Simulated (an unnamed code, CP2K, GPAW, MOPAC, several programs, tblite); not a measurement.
# BeF2 (fluorite) from semi-empirical methods to plane-wave DFT

BeF2 built on the fluorite prototype, relaxed with r2SCAN in the unnamed code, was computed with several methods. It is cubic, Fm-3m (No. 225); a = 4.522 Å in the conventional setting, 7.71 Å³ an atom. Be has 8 F at 1.96 Å; F has 4 Be at 1.96 Å. Values at 0 K without nuclear motion; spin polarisation is off, and the phase may be a hypothetical one.

```
Be F
1.0
     0.00000    2.26098    2.26098
     2.26098    0.00000    2.26098
     2.26098    2.26098    0.00000
Be F
1 2
Cartesian
  0.0000 0.0000 0.0000
  1.1305 1.1305 1.1305
  3.3915 3.3915 3.3915
```

Gaps and times are for a single point on this cell; volume and bulk modulus come from each method's own relaxation or energy curve at fixed shape. Times are rough, from shared hosts (Arm Neoverse V2), and each method has its own mesh and cell size. A star marks a curve whose lowest point is an end point. PM6 (MOPAC), PM7 (MOPAC), GFN1-xTB (tblite), GFN2-xTB (tblite) treat a cluster of cells at its zone centre, which samples few k points: where these miss a band edge, the gap comes out too large for that reason alone. Gaps from k meshes are read at a limited set of points (mesh, symmetry points, PBE's band edges), so each method's own least gap may be somewhat smaller. xTB and the PM methods were fitted mostly to molecules, and can miss a solid's gap by electronvolts. Minimal bases can be far off for gaps. GLLB-SC's gap includes the derivative discontinuity. d marks a direct gap, i an indirect one (no mark: not told apart), a dash a value that wasn't computed or didn't pass its checks.

| method | kind | gap (eV) | own volume (Å³/atom) | bulk modulus (GPa) | atoms computed | processor time |
| --- | --- | --- | --- | --- | --- | --- |
| light PBE (260 eV and a coarse mesh) | light plane-wave | 6.26 i | – | – | 3 | 0.43 s |
| PBE | semilocal | 6.41 i | 7.95 | 147 | 3 | 1.1 s |
| PBE/single zeta (GPAW) | small basis | 3.33 i | – | – | 3 | – |
| r2SCAN | semilocal | 7.34 i | 7.71 | 162 | 3 | 2.4 s |
| PM6 (MOPAC) | semi-empirical | 11.63 | – | – | 96 | – |
| PM7 (MOPAC) | semi-empirical | 8.61 | – | – | 96 | – |
| GFN1-xTB (tblite) | tight binding | 2.32 | 8.51* | 107* | 96 | – |
| GLLB-SC (GPAW) | model potential | 11.19 | – | – | 3 | – |
| PBE/SZV (CP2K) | small basis | 4.00 i | – | – | 3 | – |
| GFN2-xTB (tblite) | tight binding | 10.05 | 8.07 | 113 | 96 | – |
| PBE/DZVP (CP2K) | small basis | 6.33 i | 8.05 | 141 | 3 | – |

Against r2SCAN (7.34 eV) and with closed or daggered gaps left aside, the nearest gap at the points sampled is that of PBE (-0.93 eV) and the farthest that of GFN1-xTB (tblite) (-5.02 eV). r2SCAN is only a yardstick of convenience: semilocal gaps usually lie below measured ones, which GLLB-SC and hybrids aim to mend.

Volumes against r2SCAN's: PBE +3.2 %, GFN2-xTB (tblite) +4.7 %, PBE/DZVP (CP2K) +4.5 %.
